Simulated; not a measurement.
The calculation used DFT PBE, scalar-relativistic, plane waves, PAW. All cells share a 420 eV cutoff and Γ-centred k meshes spaced at most about 0.3 Å⁻¹ (about 0.25 or finer for metals, 2π included). No spin polarisation.

These are static total energies at zero pressure.

**Question.** Order these relaxed structures of Zr₂Te₃O by energy, lowest first, with the energy over the lowest of them.
A.

```cif
data_structure
_symmetry_space_group_name_H-M 'I4/mmm'
_symmetry_Int_Tables_number 139
_cell_length_a 5.8829
_cell_length_b 5.8829
_cell_length_c 9.6865
_cell_angle_alpha 90.000
_cell_angle_beta 90.000
_cell_angle_gamma 90.000
_cell_volume 335.23
loop_
_atom_site_label
_atom_site_type_symbol
_atom_site_symmetry_multiplicity
_atom_site_Wyckoff_symbol
_atom_site_fract_x
_atom_site_fract_y
_atom_site_fract_z
_atom_site_occupancy
Zr1 Zr 4 e 0.50000 0.50000 0.20238 1
Te1 Te 4 d 0.50000 0.00000 0.25000 1
Te2 Te 2 a 0.00000 0.00000 0.00000 1
O1 O 2 b 0.50000 0.50000 0.00000 1
```

B.

```cif
data_structure
_symmetry_space_group_name_H-M 'Amm2'
_symmetry_Int_Tables_number 38
_cell_length_a 5.4284
_cell_length_b 3.4717
_cell_length_c 15.6488
_cell_angle_alpha 90.000
_cell_angle_beta 90.000
_cell_angle_gamma 90.000
_cell_volume 294.92
loop_
_atom_site_label
_atom_site_type_symbol
_atom_site_symmetry_multiplicity
_atom_site_Wyckoff_symbol
_atom_site_fract_x
_atom_site_fract_y
_atom_site_fract_z
_atom_site_occupancy
Zr1 Zr 2 a 0.00000 0.00000 0.08523 1
Zr2 Zr 2 b 0.50000 0.50000 0.37617 1
Te1 Te 2 a 0.00000 0.50000 0.23451 1
Te2 Te 2 a 0.00000 0.00000 0.43219 1
Te3 Te 2 b 0.50000 0.50000 0.05550 1
O1 O 2 b 0.50000 0.00000 0.31640 1
```

C.

```cif
data_structure
_symmetry_space_group_name_H-M 'Pmm2'
_symmetry_Int_Tables_number 25
_cell_length_a 3.3840
_cell_length_b 5.4031
_cell_length_c 9.8753
_cell_angle_alpha 90.000
_cell_angle_beta 90.000
_cell_angle_gamma 90.000
_cell_volume 180.56
loop_
_atom_site_label
_atom_site_type_symbol
_atom_site_symmetry_multiplicity
_atom_site_Wyckoff_symbol
_atom_site_fract_x
_atom_site_fract_y
_atom_site_fract_z
_atom_site_occupancy
Zr1 Zr 1 b 0.00000 0.50000 0.93443 1
Zr2 Zr 1 a 0.00000 0.00000 0.61775 1
Te1 Te 1 c 0.50000 0.00000 0.86729 1
Te2 Te 1 c 0.50000 0.00000 0.37777 1
Te3 Te 1 d 0.50000 0.50000 0.66244 1
O1 O 1 d 0.50000 0.50000 0.04031 1
```

**Answer.** A (0 meV/atom), B (42 meV/atom), C (74 meV/atom). Forms: A I4/mmm; B Amm2; C Pmm2. Counting O or Te atoms around Zr (for each partner element, those within 1.25 times its shortest distance or 1.15 times the sum of covalent radii, where it is the nearest in units of that sum or under 1.3; a plus sign parts groups by distance over the sum of covalent radii; a slash parts the counts of unlike sites): A has Zr 1+5; B has Zr 8/2+8; C has Zr 2+6/8. All come from invented guesses.

No dispersion correction is applied, so the spacing and binding between layers, chains or molecules are poorly described (Pmm2), and this can change margins and order among such cells. These runs have no spin–orbit coupling, which can matter for Te. Cells relaxed within their symmetry can be saddle points. Some structure types and database cells were kept out of the candidates from the start, so a known form may be missing.
